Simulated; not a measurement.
# AlN: a single-point run

Wanted: a converged single-point run for AlN, and a check of what comes out. The structure is shown as the input types it.

Computed with an electronic-structure code (density functional or hybrid calculation with the settings of its input, plane waves (as first typed), unless a step's input says otherwise).

2 further runs of the same task are left out: 2 that didn't finish.

### Step 1. The structure to begin with

It takes space group F-43m (No. 216, cubic). The conventional cell has a = 4.370 Å, b = 4.370 Å, c = 4.370 Å, α = 90.00°, β = 90.00°, γ = 90.00°. Al (site symmetry -43m) has 4 N at 1.89 Å as nearest neighbours. Around N (site symmetry -43m) lie 4 Al at 1.89 Å.

Coordinates:

```
Al N
1.0
     0.00000    2.18488    2.18488
     2.18488    0.00000    2.18488
     2.18488    2.18488    0.00000
Al N
1 1
Direct
  0.00000 0.00000 0.00000
  0.25000 0.25000 0.25000
```

### Step 2. Running it

Contents of input.yaml:

```yaml
crystal:
  lattice:
    - [0.0, 2.1848764127, 2.1848764127]
    - [2.1848764127, 0.0, 2.1848764127]
    - [2.1848764127, 2.1848764127, 0.0]
  atoms:
    - { symbol: Al, position: [0.0, 0.0, 0.0] }
    - { symbol: "N", position: [0.25, 0.25, 0.25] }
kpoints:
  mp_grid: { grid: [8, 8, 8] }
hamiltonian:
  xc: r2scan
scf:
  occupations: { method: fixed }
  n_extra_bands: 4
  convergence: { dr2_threshold: 1.0 }
  max_iter: 54
output:
  forces: true
  stress: true
  eigenvalues: true
```

On the command line:

```bash
dft run input.yaml --threads 4 --pin off --max-ram 3686MiB --backend cpu --events-out ev --progress --plain --runs-dir out
```

**Question.** How will this run end, and is anything wrong with its input?

The run converged and reported no error, with warnings (force scf threshold loose, stress scf threshold loose). Its log warns: «scf.convergence.dr2_threshold = 1e0 eV is looser than this run's default, which is 1e-7 eV or tighter. The error in the forces grows as the threshold's square root ...»

The threshold asked is loose, but the program put off the close and ended at dr2 = 9.8e-8, so little accuracy was lost here.

Run again and compare: delete scf.convergence.dr2_threshold (the default then holds).

Of two timed runs behind this (inputs of 2 atoms), the shorter needed 0.81 s of wall time and the longer 0.89 s, on 4 threads (processor not recorded). Among them: r2SCAN single point, 0.89 s. The program was a development build.
